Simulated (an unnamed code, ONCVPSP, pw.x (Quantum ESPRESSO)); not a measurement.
Cs: does the ONCV potential hold in the solid?

```
Element                 : caesium (Cs)
Generator               : ONCVPSP 4.0.1.1 (patched build)
Type                    : optimised norm-conserving Vanderbilt (ONCV)
Functional              : PBE
Relativity              : scalar-relativistic
Frozen core             : [Kr] 4d10
Valence charge          : 9
Reference configuration : 5s2 5p6 6s1
Partial waves           : 5s+6s: rc 3.10 bohr, ncon 4, nbas 7, qcut 3.2 1/bohr, 2 projectors; 5p: rc 2.75 bohr, ncon 3, nbas 7, qcut 4.5 1/bohr, 1 projector; d scattering state at 0.09 Ha: rc 3.00 bohr, ncon 5, nbas 8, qcut 2.9 1/bohr, 2 projectors, debl 0.8 Ha; f scattering state at 0.15 Ha: rc 3.10 bohr, ncon 3, nbas 8, qcut 3.7 1/bohr, 2 projectors, debl 1.5 Ha
Local potential         : polynomial inside 2.05 bohr (lpopt 4, dvloc0 0 Ha)
Core correction         : none
```

In the d channel the program set the typed energies aside and used 0.050, 0.850 Ha.

Atomic tests: cutoffs needed: 3.8 Ha and 6.7 Ha (the cutoffs (Ha) at which the residual kinetic energy of the hardest occupied pseudo-wave falls to 1 and 0.1 mHa per electron) The cutoffs count occupied waves only; projector 2 of the f channel, the hardest unoccupied one, needs 58 Ha at the loose tolerance.; ghost test: no bound ghost flagged; no localised positive-energy state flagged; largest excitation error: -164 meV (all-electron minus pseudo) for 5s1 5p6 6s1, out of 4 test configurations.

Crystal test: diamond Cs in pw.x 7.5, no spin, 8³ k-points, Fermi–Dirac smearing 0.01 Ry, cutoffs 35/140 Ry. The reference is all-electron LAPW (unnamed code) with the same functional, mesh and smearing; V0 and B0 come from Birch–Murnaghan fits to the pressures at five volumes. Errors are pseudo minus all-electron; Δ is the rms difference of the E(V) curves that follow from these fits, minima aligned, over ±6 % about the mean V0. Mesh and smearing are coarse, so the numbers serve the comparison and aren't converged zero-temperature values; the lattice is a test structure that the element need not adopt.

| V (Å³/atom) | P all-electron (GPa) | P pseudo (GPa) |
| --- | --- | --- |
| 178.799 | 0.03 | 0.03 |
| 183.505 | 0.01 | 0.01 |
| 188.210 | -0.00 | -0.01 |
| 192.915 | -0.02 | -0.02 |
| 197.620 | -0.03 | -0.03 |

All-electron: a0 = 11.452 Å (V0 = 187.74 Å³/atom), B0 = 0.6 GPa.

Pseudopotential: mean pressure error (GPa): -0.01; a0 (Å): 11.419; a0 error (%): -0.29; B0 error (%): +0.3; Δ (meV/atom): 0.2.

Question: At the middle volume, how do free energy and pressure move when the wave cutoff is lowered (ecutrho kept at four times it)?

Answer:

| cutoff (Ry) | shift of F (meV/atom) | shift of P (GPa) |
| --- | --- | --- |
| 16 | +5.4 | -0.03 |
| 21 | +1.0 | -0.00 |
| 28 | +0.2 | +0.00 |

The run at the middle volume (29 k-points, 8 iterations) took about 2.4 min on one core of a shared host (Neoverse-N1, 64 threads, 124 GiB, load 54).
